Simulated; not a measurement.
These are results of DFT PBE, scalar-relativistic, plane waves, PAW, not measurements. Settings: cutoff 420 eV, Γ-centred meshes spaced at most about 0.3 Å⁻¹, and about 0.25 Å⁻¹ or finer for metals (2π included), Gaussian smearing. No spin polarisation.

Temperature and zero-point effects are left out.

Compare these two cells of WCl, each relaxed at this level.

A. Space group R-3m (No. 166), trigonal, a = 3.276 Å, c = 28.647 Å. Around W lie 3 W at 2.53 Å, 3 Cl at 2.70 Å and 6 W at 3.28 Å; Cl is surrounded by 3 W at 2.70 Å and 6 Cl at 3.28 Å.

B. Space group R-3m (No. 166), trigonal, a = 3.276 Å, c = 28.736 Å. W is surrounded by 3 W at 2.53 Å, 3 Cl at 2.70 Å and 6 W at 3.28 Å; around Cl lie 3 W at 2.70 Å and 6 Cl at 3.28 Å.

Question: Which is lower in energy, and by how much?

Answer: They are level within the accuracy (under 1 meV/atom apart). A has space group R-3m (No. 166), 22.2 Å³/atom and no gap on its mesh; B has space group R-3m (No. 166), 22.3 Å³/atom and no gap. Both come from invented guesses. The lowest form computed isn't among them: it has space group C2/m (No. 12), 21.0 Å³/atom and lies 175 meV/atom below the best shown.

For metals, differences of a few meV/atom aren't resolved. Weakly bound directions are ill-defined at this level, which has no dispersion term (R-3m at 22.2 Å³/atom, R-3m at 22.3 Å³/atom), and this can change margins and order among such cells. Spin–orbit coupling, which can matter for W, is left out. Cells relaxed within their symmetry can be saddle points. Some structure types and database cells were kept out of the candidates from the start, so a known form may be missing.
